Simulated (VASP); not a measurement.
Set up this calculation in VASP 6.6.1, as the native input.

| Item | Value |
| --- | --- |
| Task | relaxation of the atoms |
| Functional | PBEsol |
| Potentials or basis | VASP PAW PBE potentials, release 64 (Cu) |
| Cutoff | 320 eV |
| k mesh | 5 × 5 × 5 |
| Occupations | fermi-dirac, width 0.05 eV |
| Spin | no spin polarisation |
| Further INCAR settings | ALGO = Normal; EDIFF = 1e-06; IBRION = 2; EDIFFG = -0.02; NSW = 60 |

The structure of Cu (a cell with a defect) lies in POSCAR:

```
Cu
1.0
    7.1280000000      0.0000000000      0.0000000000
    0.0000000000      7.1280000000      0.0000000000
    0.0000000000      0.0000000000      7.1280000000
Cu
31
Direct
    0.0000000000      0.0000000000      0.5000000000
    0.0000000000      0.5000000000      0.0000000000
    0.0000000000      0.5000000000      0.5000000000
    0.5000000000      0.0000000000      0.0000000000
    0.5000000000      0.0000000000      0.5000000000
    0.5000000000      0.5000000000      0.0000000000
    0.5000000000      0.5000000000      0.5000000000
    0.0000000000      0.2500000000      0.2500000000
    0.0000000000      0.2500000000      0.7500000000
    0.0000000000      0.7500000000      0.2500000000
    0.0000000000      0.7500000000      0.7500000000
    0.5000000000      0.2500000000      0.2500000000
    0.5000000000      0.2500000000      0.7500000000
    0.5000000000      0.7500000000      0.2500000000
    0.5000000000      0.7500000000      0.7500000000
    0.2500000000      0.0000000000      0.2500000000
    0.2500000000      0.0000000000      0.7500000000
    0.2500000000      0.5000000000      0.2500000000
    0.2500000000      0.5000000000      0.7500000000
    0.7500000000      0.0000000000      0.2500000000
    0.7500000000      0.0000000000      0.7500000000
    0.7500000000      0.5000000000      0.2500000000
    0.7500000000      0.5000000000      0.7500000000
    0.2500000000      0.2500000000      0.0000000000
    0.2500000000      0.2500000000      0.5000000000
    0.2500000000      0.7500000000      0.0000000000
    0.2500000000      0.7500000000      0.5000000000
    0.7500000000      0.2500000000      0.0000000000
    0.7500000000      0.2500000000      0.5000000000
    0.7500000000      0.7500000000      0.0000000000
    0.7500000000      0.7500000000      0.5000000000
```

The cell was built by a generator and needn't be a form met in nature.

These files were run (other wordings do the same):

INCAR

```
PREC     = Accurate       # precision mode
ENCUT    = 320            # plane-wave cutoff, eV
EDIFF    = 1E-6           # SCF threshold, eV
ISMEAR   = -1             # smearing method
SIGMA    = 0.05           # smearing width, eV
LREAL    = F              # projectors in reciprocal space
LASPH    = T              # aspherical terms in the spheres
NELM     = 80             # most SCF steps
ALGO     = Normal         # electronic algorithm
ISIF     = 2              # what is computed and relaxed
LWAVE    = F              # write WAVECAR
LCHARG   = F              # write CHGCAR
GGA      = PS             # functional
IBRION   = 2              # ionic algorithm
NSW      = 60             # ionic steps
EDIFFG   = -0.02          # ionic threshold
```

KPOINTS

```
regular mesh
0
Gamma
  5 5 5
```

Potentials or basis: VASP PAW PBE potentials, release 64 (Cu).

Launch:

```sh
$ cat potpaw_PBE.64/Cu/POTCAR > POTCAR
$ mpirun -np 1 vasp_std > vasp.out
```

It gave:

- Energy gained by relaxing: 1.2 meV/atom
- Ionic steps: 5
- Largest force after relaxing: 0.011 eV/Å
- Band gap on the k mesh: none (metal or under the smearing width)

Caveat: the PAW data sets were made with another functional, which shifts forces and pressure a little.

Wall time 36 min on 1 thread of Intel(R) Xeon(R) Platinum 8488C (Sapphire Rapids), with other jobs on the host, peak memory 0.42 GiB.
